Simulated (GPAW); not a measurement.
CoO:

```
Co O
1.0
     2.82845    0.00000    0.00000
    -1.41423    2.44951    0.00000
     0.00000    0.00000    2.72172
Co O
1 1
Direct
  0.00000 0.00000 0.50000
  0.66667 0.33333 0.00000
```

The cell was built by a generator and needn't be a form met in nature.

- Program: GPAW 26.7.0
- Task: relaxation of cell and atoms
- Functional: revPBE
- Potentials or basis: the program's PAW data sets (release 1.2.1) made for this functional
- Cutoff: 800 eV
- Basis: pw
- k mesh: 8 × 8 × 7
- Occupations: fermi-dirac, width 0.05 eV
- Spin: collinear spin, ferromagnetic start
- Starting moments: [2.0, 0.0] μB

At the start: pressure 5.1 GPa; volume 9.43 Å³/atom.

Q: How do energy, volume and symmetry change on relaxing?

A: Over 7 steps the energy falls by 4.4 meV/atom and the volume is 9.70 Å³/atom (+2.9 %); space group P-6m2 (No. 187, to 0.05 Å); moment 3.00 μB per cell.

Step by step:
```csv
step,energy change (eV),largest force (eV/Å),pressure (GPa),volume (Å³)
1,0.0000,0.0000,5.11,18.86
2,-0.0036,0.0000,3.82,18.98
3,-0.0086,0.0000,0.16,19.35
4,-0.0086,0.0000,0.02,19.37
5,-0.0087,0.0000,-0.10,19.38
6,-0.0088,0.0000,-0.17,19.40
7,-0.0088,0.0000,-0.12,19.40
```

Final structure:
```
CELL_PARAMETERS angstrom
2.85734 0.00000 0.00000
-1.42867 2.47453 0.00000
0.00000 0.00000 2.74314
ATOMIC_POSITIONS crystal
Co 0.00000 0.00000 0.50000
O 0.66667 0.33333 0.00000
```

Caveat: each step starts from the last one's moments, so a moment once lost doesn't come back; the real-space grid changes only in steps as the cell moves; a cell with one magnetic atom can't hold antiferromagnetic order, which such compounds often take.

Timing: the revPBE cell relaxation behind this (2 atoms in its input) took 2.8 min on one thread of Arm Neoverse V1. The host was shared with other jobs.
